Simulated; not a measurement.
CsH built on the rocksalt prototype, relaxed with r2SCAN, was run in a plane-wave code under altered settings. All numbers are computed, without spin polarisation but where a row says otherwise.

```
Cs H
1.0
     0.00000    3.18927    3.18927
     3.18927    0.00000    3.18927
     3.18927    3.18927    0.00000
Cs H
1 1
Direct
  0.00000 0.00000 0.00000
  0.50000 0.50000 0.50000
```

The base run's other keys:
```yaml
kpoints:
  mp_grid: { grid: [4, 4, 4] }
hamiltonian:
  xc: hse06
scf:
  occupations: { method: fixed }
  n_extra_bands: 4
```

It takes 10 iterations with 1243 plane waves at 420 eV and 8 k points, and leaves a mean stress of +0.13 GPa. The gap over this mesh is 3.260 eV.

Outcomes, with energy and stress as changes against the base:

| setting | outcome | ΔF (meV/atom) | Δ mean stress (GPa) | gap on the mesh (eV) | iterations |
| --- | --- | --- | --- | --- | --- |
| PBE hybrid, exx coeff 0.35, unscreened | converged | – | -0.1 | 4.647 | 12 |
| scf.exx.singularity: none | converged | -0.2 | 0.0 | 3.260 | 10 |
| PBE hybrid, exx coeff 0.15, omega 0.2078 1/Å | converged | – | +0.1 | 2.883 | 9 |
| PBE hybrid, exx coeff 0.1, unscreened | converged | – | +0.1 | 2.980 | 9 |
| scf.occupations: gaussian 1.5 | converged | -9.3 | 0.0 | 3.268 | 15 |
| basis.ecutwfc: -100 | refused | – | – | – | – |

A dash marks a value that wasn't obtained or can't be compared. Stress is positive in compression.

- PBE hybrid, exx coeff 0.35, unscreened. That is 35 % exact exchange, at all ranges, against HSE06's 25 % screened at 0.208 1/Å. The mean stress moves by -0.1 GPa and the gap on the mesh by +1.387 eV (to 4.647). Totals of different functionals aren't comparable.
- PBE hybrid, exx coeff 0.15, omega 0.2078 1/Å. That is 15 % exact exchange, screened with ω = 0.2078 1/Å, against HSE06's 25 % screened at 0.208 1/Å. The mean stress moves by +0.1 GPa and the gap on the mesh by -0.377 eV (to 2.883). Totals of different functionals aren't comparable.
- PBE hybrid, exx coeff 0.1, unscreened. That is 10 % exact exchange, at all ranges, against HSE06's 25 % screened at 0.208 1/Å. The mean stress moves by +0.1 GPa and the gap on the mesh by -0.280 eV (to 2.980). Totals of different functionals aren't comparable.
- scf.occupations: gaussian 1.5. The free energy moves by -9.3 meV an atom, the mean stress by 0.0 GPa and the gap on the mesh by +0.007 eV (to 3.268). The term −TS is -60 meV an atom. A width of 1.5 eV moves electrons across a gap of 3.26 eV: this is no longer the ground state.
- basis.ecutwfc: -100. The input is refused before any iteration. Error: invalid value for `basis.ecutwfc`: must be finite and > 0; got -100 eV

Within 1 meV an atom, 0.1 GPa and 0.005 eV of the base stay: scf.exx.singularity: none.

Spin-orbit coupling is left out.

The stress of a hybrid is loosely converged in these runs.

The meshes of the hybrids are coarse, so their gaps aren't converged to the digits shown.

Time and hardware: 6 of the runs behind this (inputs of 2 atoms) needed 4 to 4.9 s of wall time each (median 4.3 s), on 4 threads (processor not recorded). Among them: HSE06 single point, 4.3 s. Launch command: `dft run input.yaml --threads 4 --pin off --max-ram 3686MiB --backend cpu --events-out ev --progress --plain --runs-dir out`. The program was a development build.
